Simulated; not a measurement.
WSeTe (Janus 1T monolayer): a single-point calculation (PBE). The cell was relaxed with r2SCAN and then strained (in-plane biaxial -2.5 %), with the atoms relaxed again with r2SCAN; k points keep the names of the unstrained zone.

```yaml
crystal:
  lattice:
    - [3.3270539341, 0.0, 0.0]
    - [-1.6635269671, 2.8813132267, 0.0]
    - [0.0, 0.0, 30.9364110112]
  atoms:
    - { symbol: W, position: [0.0, 0.0, 0.2943903796] }
    - { symbol: Se, position: [0.3333333333, 0.6666666667, 0.3475239232] }
    - { symbol: Te, position: [0.6666666667, 0.3333333333, 0.2308436908] }
  periodic: [true, true, false]
kpoints:
  mp_grid: { grid: [12, 12, 1] }
  band_path:
    path:
      - [0.0, 0.0, 0.0]
      - [0.5, 0.0, 0.0]
      - [0.3333333333, 0.3333333333, 0.0]
      - [0.2666666667, 0.2666666667, 0.0]
      - [0.231771, 0.231771, 0.0]
    npoints: 1
hamiltonian:
  xc: pbe
scf:
  occupations: { method: fermi_dirac, width: 0.02 }
  n_extra_bands: 4
output:
  forces: true
  stress: true
  eigenvalues: true
```

Some lines of the output have been replaced by numbered gaps.
```
Functional definition: PBE
Crystal: 3 atoms, lattice volume = 296.565 Å³
[1]
Bands: 27, of which v1, the nominal top of the filled ones, is band 23 counted from 1 (22 counted from 0)
Symmetry: 6 space group operations
Space group: P3m1 (ITA 156)
k-points: 19 of 144 (time reversal used)
NSCF: frozen V_eff on 5 k-points
SCF converged after 9 iterations
Free energy (F): -22834.079521 eV
Internal energy: -22834.079411 eV  (E = F + TS)
E sigma→0 (E₀):  -22834.079466 eV
Entropy (-TS):   -0.000110 eV (-0.037 meV/atom)
[2]
--- Per-component energies (eV) ---
  E_band       = -1531.358516
  E_kinetic    = 752.324965
  E_local      = -122059.220452
  E_nonlocal   = -903.786817
  E_hartree    = 60704.675085
  E_xc         = -496.268517
  E_vxc        = -442.300025
  E_paw        = -15137.236156
  E_vpaw       = -287.715512
  E_ewald      = 54305.433311
  E_smearing   = -0.000110
--- Forces (eV/Å), atoms counted from 1 ---
[3]
--- 2D stress c σ (N/m, compression-positive) ---
[4]
--- Band table (eV; the first three rows and the last of 19) ---
[5]
```

The rows of the band table are 0: (0, 0, 0) = Γ, 1: (0, 0.083, 0), 2: (0, 1/6, 0), 18: (1/3, 1/3, 0) = K.

Q: Fill in the blanks. They hold the forces, the Fermi energy and the band table, the stress, cutoff and plane waves at Γ.

A:
```
[1]
Basis set: ecut = 420 eV, 5875 PW (Γ)
[2]
Fermi energy:    -4.110658 eV
[3]
  atom   1  W       0.00000      0.00000    -0.02748
  atom   2  Se      0.00000      0.00000      0.37330
  atom   3  Te      0.00000      0.00000    -0.34580
[4]
        3.011939       0.000000       0.000000
        0.000000       3.011939       0.000000
        0.000000       0.000000       0.000000
  P = ½ c Tr σ = 3.0119 N/m
[5]
  k-point 0: bands = […, -7.7134, -7.1540, -7.1540, -5.3824, -4.7107, -4.7107, -2.9555, -2.9555, -1.0921, -0.2216]
  k-point 1: bands = […, -8.0443, -7.1062, -6.9835, -5.4718, -4.9963, -4.9063, -3.2384, -2.8189, -0.9693, -0.8362]
  k-point 2: bands = […, -8.5960, -7.0322, -6.9663, -6.3050, -5.2646, -5.2119, -3.5716, -2.6808, -1.7451, -0.5837]
  k-point 18: bands = […, -9.7059, -9.6810, -8.3552, -7.9452, -7.6887, -4.1912, -3.5975, -3.1436, -1.0262, -0.8041]
```
Only the leading digits can be foreseen; the rest is this run's record.

PBE leaves 0.16 eV between the points sampled, but in an undistorted octahedral cell of a group-6 metal the bands can cross between them: this isn't a safe gap. With the atoms held, the mean in-plane stress is +3.01 N/m (compression positive). The largest force is 0.37 eV/Å.

Run as `dft run input.yaml --threads 4 --pin off --max-ram 5529MiB --backend cpu --events-out ev --progress --plain --runs-dir out`. It took 5.5 s on 4 threads of Arm Neoverse V2, with other jobs on the host; peak host memory 0.64 GiB.

Simulation only: spin-unpolarised, and no claim that this is the phase found in nature.

No spin-orbit coupling is included; it can move band edges with weight on the heavy atoms by tenths of an eV.
